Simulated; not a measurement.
# GaSi2S2: a bulk modulus from differences

It was reached by relaxing an invented guess, and it needn't be the stable form of this composition.

These are results of DFT PBE, scalar-relativistic, plane waves, PAW, not measurements. Cutoff 420 eV, Γ-centred 12×12×4 mesh (5-atom cell), Gaussian smearing of 0.10 eV, no spin polarisation.

```cif
data_structure
_symmetry_space_group_name_H-M 'P-3m1'
_symmetry_Int_Tables_number 164
_cell_length_a 3.9256
_cell_length_b 3.9256
_cell_length_c 7.8171
_cell_angle_alpha 90.000
_cell_angle_beta 90.000
_cell_angle_gamma 120.000
_cell_volume 104.33
loop_
_atom_site_label
_atom_site_type_symbol
_atom_site_symmetry_multiplicity
_atom_site_Wyckoff_symbol
_atom_site_fract_x
_atom_site_fract_y
_atom_site_fract_z
_atom_site_occupancy
Ga1 Ga 1 a 0.00000 0.00000 0.00000 1
Si1 Si 2 d 0.66667 0.33333 0.54774 1
S1 S 2 d 0.66667 0.33333 0.82538 1
```

The cell was set to several volumes, with shape and atoms relaxed at each where symmetry leaves them free. Pressure is positive in compression, and energies count from the lowest row. No row has a gap on its mesh.

```tsv
row	V (Å³/atom)	P (GPa)	ΔE (meV/atom)
1	18.362	9.28	63.2
2	18.988	6.26	33.2
3	19.614	?	?
4	20.240	1.73	3.3
5	20.865	-0.01	0.0
6	21.491	-1.54	3.1
7	22.117	-2.86	11.8
8	22.952	-4.32	30.6
```

Problem. Find B = −V·ΔP/ΔV from rows 4 and 6 and from rows 1 and 2, and from the two its slope B′ and its value B0 at zero pressure.

Solution. Rows 4 and 6 give −(20.240 + 21.491)/2 × (-1.54 − (1.73))/(21.491 − 20.240) = 54.5 GPa at a mean pressure of 0.09 GPa. Rows 1 and 2 give −(18.362 + 18.988)/2 × (6.26 − (9.28))/(18.988 − 18.362) = 90.1 GPa at a mean pressure of 7.77 GPa. So B′ = (90.1 − 54.5)/(7.77 − (0.09)) = 4.64 and B0 = 54.5 − 4.64 × (0.09) = 54.1 GPa. A third-order Birch–Murnaghan fit to all the energies gives B0 = 54.7 GPa and B′ = 4.3.

Problem. Estimate the pressure and energy of row 3.

Solution. From row 5, V0 = 20.865 × (1 + (-0.01)/54.1) = 20.861 Å³/atom. Murnaghan's form P = (B0/B′)·[(V0/V)^B′ − 1] gives (54.1/4.64) × [(20.861/19.614)^4.64 − 1] = 3.86 GPa; the computed pressure is 3.79 GPa, so the estimate is off by +0.07 GPa. The work of compression from row 4, with the mean of the two pressures, gives ΔE = 3.3 + (3.86 + 1.73)/2 × (20.240 − 19.614)/160.2 × 1000 = 14.2 meV/atom (1 eV/Å³ = 160.2 GPa); the computed value is 13.8 meV/atom.

An odd number of electrons in the primitive cell allows no gap without spin; a larger cell or a magnetic state could open one. The cell is a metal run without spin; a magnetic state may lie lower. All volumes keep the k mesh of the relaxed cell. A later test with randomly moved atoms came back to the same energy, though modes that don't fit the test's cell weren't probed.

Wall-clock times with 5 atoms in the input, where recorded: PBE cell relaxation (2 runs), 10 to 46 s each; PBE fixed-volume relaxation (7 runs), 58 to 86 s each. They ran on one thread of AMD EPYC 7R43 (Zen 3). Launch command: `dft run input.yaml --threads 1 --pin off --max-ram 2560MiB --backend cpu --events-out ev --progress --plain --runs-dir out`. The times give a sense of scale, and aren't a controlled comparison. The hosts were shared with other jobs. The program was a development build.
